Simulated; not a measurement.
Computed with an electronic-structure code, DFT PBE, scalar-relativistic, plane waves, PAW. Cutoff 420 eV, Γ-centred 12×12×2 mesh (8-atom cell), Gaussian smearing of 0.02 eV, no spin polarisation.

Formation energies are uncorrected and refer to the elements' standard structures at the same level.

Question: Suggest a trial structure for a trigonal semiconductor made of Cd, S and Zn, with a gap near 1.2 eV, a formation energy near −0.68 eV/atom and about 25 Å³ per atom, in a cell of 8 atoms.

Answer: ZnCd₃S₄, space group P3m1 (No. 156). Around Zn lie 4 S at 2.35–2.46 Å; around Cd on its first site lie 4 S at 2.54–2.56 Å; Cd on its second site is surrounded by 4 S at 2.54–2.55 Å; S on its first site has 3 Zn at 2.46 Å and 1 Cd at 2.56 Å; 4 more sites not described.

Space group P3m1 (No. 156). a = 4.099 Å, b = 4.099 Å, c = 13.489 Å, α = 90.00°, β = 90.00°, γ = 120.00°
```json
{"atom": "Zn", "site": "1b", "symmetry": "3m.", "x": "0.3333", "y": "0.6667", "z": "0.2501"}
{"atom": "Cd", "site": "1a", "symmetry": "3m.", "x": "0.0000", "y": "0.0000", "z": "0.0095"}
{"atom": "Cd", "site": "1a", "symmetry": "3m.", "x": "0.0000", "y": "0.0000", "z": "0.4927"}
{"atom": "Cd", "site": "1c", "symmetry": "3m.", "x": "0.6667", "y": "0.3333", "z": "0.7511"}
{"atom": "S", "site": "1a", "symmetry": "3m.", "x": "0.0000", "y": "0.0000", "z": "0.1996"}
{"atom": "S", "site": "1a", "symmetry": "3m.", "x": "0.0000", "y": "0.0000", "z": "0.6820"}
{"atom": "S", "site": "1b", "symmetry": "3m.", "x": "0.3333", "y": "0.6667", "z": "0.4246"}
{"atom": "S", "site": "1c", "symmetry": "3m.", "x": "0.6667", "y": "0.3333", "z": "0.9405"}
```

| Quantity | Value |
| --- | --- |
| Volume per atom | 24.53 Å³ |
| Density | 4.49 g/cm³ |
| Energy over the elements | −0.676 eV/atom |
| Gap on the 12×12×2 mesh of the 8-atom cell | 1.15 eV |

The cell was found from a structure generator's guess, not taken from experiment. Other answers may fit too; this one was computed.

Kohn–Sham gaps at this level usually fall short of measured ones. The reference form of S is held partly by dispersion forces, which this level lacks. A later test with randomly moved atoms came back to the same energy, though modes that don't fit the test's cell weren't probed.

Wall times with 8 atoms in the input, where recorded: PBE single point, 3 s; PBE cell relaxation, 22 s. They ran on 4 threads of Arm Neoverse V2. Launch command: `dft run input.yaml --threads 4 --pin off --max-ram 8192MiB --backend cpu --events-out ev --progress --plain --runs-dir out`. This isn't a like-for-like benchmark. The hosts were shared with other jobs. The program was a development build.
